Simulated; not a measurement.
# LaRh2 (Fd-3m): the equilibrium volume

At what volume is LaRh2 (Fd-3m) free of pressure? The start comes from a prototype table, not from a measured structure.

Program: an electronic-structure code. Level of theory: DFT PBEsol, scalar-relativistic, plane waves, PAW. These are calculated values, not measurements.

2 further runs of the same task are left out: 1 that didn't finish, 1 set aside as unsound or not needed. Runs told in other sessions of the task aren't counted.

## (1) The system as given

It takes space group Fd-3m (No. 227, cubic). The conventional cell has a = 7.603 Å, b = 7.603 Å, c = 7.603 Å, α = 90.00°, β = 90.00°, γ = 90.00°. La (site symmetry -43m) is surrounded by 12 Rh at 3.15 Å and 4 La at 3.29 Å. Around Rh (site symmetry -3m) lie 6 Rh at 2.69 Å and 6 La at 3.15 Å.

Structure file:

```
La Rh
1.0
     0.00000    3.80147    3.80147
     3.80147    0.00000    3.80147
     3.80147    3.80147    0.00000
La Rh
2 4
Direct
  0.75000 0.75000 0.75000
  0.50000 0.50000 0.50000
  0.12500 0.12500 0.12500
  0.62500 0.12500 0.12500
  0.12500 0.62500 0.12500
  0.12500 0.12500 0.62500
```

Starting moments: Rh -0.26 μB.

## (2) The first run (PBEsol, 4×4×4 mesh)

Contents of input.yaml:

```yaml
crystal:
  lattice:
    - [0.0, 3.8014698971, 3.8014698971]
    - [3.8014698971, 0.0, 3.8014698971]
    - [3.8014698971, 3.8014698971, 0.0]
  atoms:
    - { symbol: La, position: [0.75, 0.75, 0.75] }
    - { symbol: La, position: [0.5, 0.5, 0.5] }
    - { symbol: Rh, position: [0.125, 0.125, 0.125], spin: -0.26 }
    - { symbol: Rh, position: [0.625, 0.125, 0.125], spin: -0.26 }
    - { symbol: Rh, position: [0.125, 0.625, 0.125], spin: -0.26 }
    - { symbol: Rh, position: [0.125, 0.125, 0.625], spin: -0.26 }
basis:
  ecutwfc: 420
kpoints:
  mp_grid: { grid: [4, 4, 4] }
hamiltonian:
  xc: pbesol
scf:
  occupations: { method: gaussian, width: 0.1 }
  lower_state_search: "off"
output:
  forces: true
  stress: true
  eigenvalues: true
  populations: true
magnetization:
  spin_polarized: true
```

Run with:

```
$ dft run input.yaml --threads 8 --pin off --max-ram 14336MiB --backend cpu --events-out ev --progress --plain --runs-dir out
```

Standard output, shortened:

```text
Warning: RAYON_NUM_THREADS=8 ignored (pool sized by the plan → 8); use --threads N
La: projections on atomic orbitals take those of the free atom [Kr 4d10] 4f0 5s2 5p6 5d1 6s2, of charge +0.00 (hamiltonian.pseudopotentials.projection_atoms); the dataset's partial waves leave at most 1.9e-5 of an orbital's norm unspanned inside its sphere
[...]
Pseudopotentials: kind: paw
Pseudopotential: La, paw, valence charge 11, recommended cutoff 420 eV (normal), La.paw
Pseudopotential: Rh, paw, valence charge 17, recommended cutoff 420 eV (normal), Rh.paw
Functional definition: PBEsol
[...]
Crystal: 6 atoms, lattice volume = 109.871 Å³
Basis set: ecut = 420 eV, 2109 PW (Γ), exchange–correlation on 72×72×72 points (8 copies of the dense FFT grid, shifted against one another)
Bands: 55, of which v1, the nominal top of the filled ones, is band 45 counted from 1 (44 counted from 0)
Symmetry: 48 space group operations
Space group: Fd-3m (ITA 227), of the structure as read, at distance tolerance 4.8e-5 Å
Magnetic group: BNS 227.128 (UNI 1630), of the structure as read, at distance tolerance 4.8e-5 Å
k-points: 8 of 64
[...]
Starting moments: Σ|m| = 1.04 μB on 4 of 6 sites
[...]
SCF iter   1: F=—  HF=-37716.130347 eV  |F-HF|=—  |Δ(HF+E_count)|=         —  Δρ=3.18e-1 (↑3.06e-1 ↓3.18e-1)  dr2=9.41e2  dr2_m=7.28e-2  M=-0.576 μB ∫|m|=0.590 μB  β_m=0.30  ethr=3.10e-3  ⟨swp⟩=5.6  Hψ=2967  notcnv=0
[...]
spin=Collinear: Kerker preconditioning applied to the charge; magnetization (m = ρ↑ − ρ↓) channel mixes plain (no charge-response kernel on spin).
[...]
WARN: the starting moments were not kept: the SCF closed with an absolute magnetisation of 1.6e-6 μB, where they sum to 1.04 μB in size (4 sites). That is at most 0.1 of that sum. Measured as dr2_m measures the in/out step, that magnetisation stands 1.3e-13 eV from none, at or under the [...]
SCF converged after 14 iterations
Magnetization: -0.0000 μB (45.0000 up, 45.0000 down)
Absolute magnetization: 0.0000 μB (∫|ρ↑−ρ↓|, with the PAW one-centre terms)
Spin contamination: 0.0000 ħ² per cell (⟨S²⟩ above its minimum at these occupations)
Per-site moments (μB) at R_I (Å): [(-4.709582428271052e-8, 1.3002050841152641), (-4.709582440521646e-8, 1.3002050841152641), (7.476474679755968e-9, 1.108818621370324), (7.47647455456361e-9, 1.108818621370324), (7.476475401158936e-9, 1.108818621370324), (7.476474821993979e-9, 1.108818621370324)]
Free energy (F): -37681.438712 eV
[...]
E sigma→0 (E₀):  -37681.428851 eV
Entropy (-TS):   -0.019723 eV (-3.287 meV/atom)
Fermi energy:    18.312994 eV
[...]
--- Forces (eV/Å), atoms counted from 1 ---
  atom   1  La     0.00000000     0.00000000    -0.00000000
  atom   2  La     0.00000000    -0.00000000     0.00000000
  atom   3  Rh     0.00000000    -0.00000000    -0.00000000
  atom   4  Rh     0.00000000    -0.00000000     0.00000000
  atom   5  Rh     0.00000000    -0.00000000    -0.00000000
  atom   6  Rh     0.00000000    -0.00000000     0.00000000
[...]
--- Stress (GPa, compression-positive) ---
       -1.225532      -0.000000       0.000000
       -0.000000      -1.225532      -0.000000
        0.000000      -0.000000      -1.225532
  P = ⅓ Tr σ = -1.2255 GPa (-12.255 kbar)
--- Band table (eV; the first three rows and the last of 16) ---
[...]
--- Löwdin populations: 6 sites ---
  site symbol       q [e]    m [muB]
     0     La     11.0295    -0.0000
     1     La     11.0295    -0.0000
     2     Rh     16.9002    -0.0000
     3     Rh     16.9002    -0.0000
     4     Rh     16.9002    -0.0000
     5     Rh     16.9002    -0.0000
  spilling = 0.003781 (of n_electrons = 90.000000)
```

Wall time 2.4 s (8 threads of Arm Neoverse V2, shared host); peak memory 0.55 GiB.

In short: volume 18.312 Å³/atom, pressure -1.23 GPa, a metal on this mesh, no moment left.

[end of part 1 of 2]
